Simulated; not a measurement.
Trial structure of Al₃VN₄, not yet relaxed:

```cif
data_structure
_symmetry_space_group_name_H-M 'P-6m2'
_symmetry_Int_Tables_number 187
_cell_length_a 3.1222
_cell_length_b 3.1222
_cell_length_c 12.0661
_cell_angle_alpha 90.000
_cell_angle_beta 90.000
_cell_angle_gamma 120.000
_cell_volume 101.87
loop_
_atom_site_label
_atom_site_type_symbol
_atom_site_symmetry_multiplicity
_atom_site_Wyckoff_symbol
_atom_site_fract_x
_atom_site_fract_y
_atom_site_fract_z
_atom_site_occupancy
Al1 Al 1 e 0.66667 0.33333 0.00000 1
Al2 Al 2 i 0.66667 0.33333 0.25000 1
V1 V 1 f 0.66667 0.33333 0.50000 1
N1 N 2 h 0.33333 0.66667 0.12500 1
N2 N 2 h 0.33333 0.66667 0.37500 1
```

Computed with DFT PBE, scalar-relativistic, plane waves, PAW. Plane waves to 420 eV, a k mesh through Γ of 6×6×2 on the computed 8-atom cell and Gaussian smearing (0.10 eV); collinear spin from starting moments 0.0 0.0 0.0 2.0 0.0 0.0 0.0 0.0 μB.

The zero of energy is the elements' standard structures at the same level (N₂ as a molecule); no fitted shifts are applied.

Question: How far from equilibrium is it?

Answer: The pressure is -41.0 GPa (the mean over three directions, positive in compression), the largest force is 0.32 eV/Å, and the energy is +0.03 eV/atom against the elements. The shortest distance is 2.35 Å.

Question: How much does it gain on relaxing, and where does it end?

Answer: Relaxing gains about 0.74 eV/atom in 13 ionic steps and ends at −0.704 eV/atom on the finer mesh. The symmetry stays P-6m2 (No. 187). The volume per atom shrinks by 30.2 %, from 12.7 to 8.9 Å³. The shortest distance goes from 2.35 Å (Al–N and V–N) to 2.07 Å (Al–N). Conventional cell: a = 2.816 Å, c = 10.348 Å. Al on a site of symmetry -6m2 has 6 N at 2.08 Å; V has 6 N at 2.09 Å and 2 Al at 2.59 Å; around N on its first site lie 6 Al at 2.07–2.08 Å; 2 more sites not described.

The last run used a 12×12×4 mesh (in the run's order of axes) for its 8-atom cell and Gaussian smearing of 0.01 eV. Trial moments died out on the coarse mesh, so the last step has no spin; another magnetic start might hold. The relaxation can't lower the symmetry of the start. A structure relaxed within its symmetry needn't be a true minimum. Another cell of Al3VN4 relaxed alike but with spin, in Cmmm, lies 0.34 eV/atom lower, so this cell isn't the stable form at this level.

Wall-clock times with 8 atoms in the input, where recorded: PBE single point, 20 s; PBE cell relaxation (3 runs), 50 s to 3.9 min each. They ran on one thread of Arm Neoverse V1. Launch command: `dft run input.yaml --threads 1 --pin off --max-ram 2560MiB --backend cpu --events-out ev --progress --plain --runs-dir out`. This isn't a like-for-like benchmark. The hosts were shared, so the times are rough. The program was a development build.
